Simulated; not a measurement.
TiS2 in the CdI2-type structure, relaxed with r2SCAN+rVV10, was run in a plane-wave code under altered settings. All numbers are computed, without spin polarisation but where a row says otherwise.

```xyz
3
Lattice="3.4106 0.0000 0.0000 -1.7053 2.9537 0.0000 0.0000 0.0000 5.7387" Properties=species:S:1:pos:R:3 pbc="T T T"
Ti    0.0000    0.0000    0.0000
S     0.0000    1.9691    1.4055
S     1.7053    0.9846    4.3332
```

The base run's other keys:
```yaml
kpoints:
  mp_grid: { grid: [6, 6, 2] }
hamiltonian:
  xc: hse06
scf:
  occupations: { method: fermi_dirac, width: 0.02 }
  n_extra_bands: 4
```

It takes 35 iterations with 1123 plane waves at 420 eV and 14 k points, and leaves a mean stress of +0.10 GPa. The gap over this mesh is 0.610 eV. It ran on 4 threads of Arm Neoverse V2 (shared host).

Outcomes, with energy and stress as changes against the base:

| setting | outcome | ΔF (meV/atom) | Δ mean stress (GPa) | gap on the mesh (eV) | iterations | wall time |
| --- | --- | --- | --- | --- | --- | --- |
| PBE hybrid, exx coeff 1.0, omega 0.1 1/Å | converged | – | -4.3 | 5.069 | 42 | 13 s |
| PBE hybrid, exx coeff 0.35, omega 0.2078 1/Å | converged | – | -0.6 | 0.962 | 40 | 12 s |
| PBE hybrid, exx coeff 0.15, omega 0.1 1/Å | converged | – | +0.6 | 0.449 | 31 | 10 s |
| hamiltonian.xc: pbe0 | converged | – | -0.1 | 1.256 | 34 | 11 s |
| PBE hybrid, exx coeff 1.5, omega 0.3 1/Å | refused | – | – | – | – | 0.04 s |
| kpoints.mp_grid.grid: [4, 4, 4] | converged | +29 | +0.5 | 0.604 | 38 | 12 s |

A dash marks a value that wasn't obtained or can't be compared. Stress is positive in compression. The base took 12 s. The base's mesh is coarse for a hybrid, so its own values aren't converged.

- PBE hybrid, exx coeff 1.0, omega 0.1 1/Å. That is 100 % exact exchange, screened with ω = 0.1 1/Å, against HSE06's 25 % screened at 0.208 1/Å. The mean stress moves by -4.3 GPa and the gap on the mesh by +4.458 eV (to 5.069). Totals of different functionals aren't comparable. The program warns that on this mesh the truncation of the exchange isn't bounded, so part of the change can be an error of the mesh.
- PBE hybrid, exx coeff 0.35, omega 0.2078 1/Å. That is 35 % exact exchange, screened with ω = 0.2078 1/Å, against HSE06's 25 % screened at 0.208 1/Å. The mean stress moves by -0.6 GPa and the gap on the mesh by +0.351 eV (to 0.962). Totals of different functionals aren't comparable.
- PBE hybrid, exx coeff 0.15, omega 0.1 1/Å. That is 15 % exact exchange, screened with ω = 0.1 1/Å, against HSE06's 25 % screened at 0.208 1/Å. The mean stress moves by +0.6 GPa and the gap on the mesh by -0.162 eV (to 0.449). Totals of different functionals aren't comparable. The program warns that on this mesh the truncation of the exchange isn't bounded, so part of the change can be an error of the mesh.
- hamiltonian.xc: pbe0. The mean stress moves by -0.1 GPa and the gap on the mesh by +0.645 eV (to 1.256). It's another functional on the same cell, so totals aren't comparable.
- PBE hybrid, exx coeff 1.5, omega 0.3 1/Å. It is rejected at once. Error: invalid value for `hamiltonian.xc.exx.coeff`: must be finite and in (0, 1]; got 1.5

The stress of a hybrid is loosely converged in these runs.

The meshes of the hybrids are coarse, so their gaps aren't converged to the digits shown.
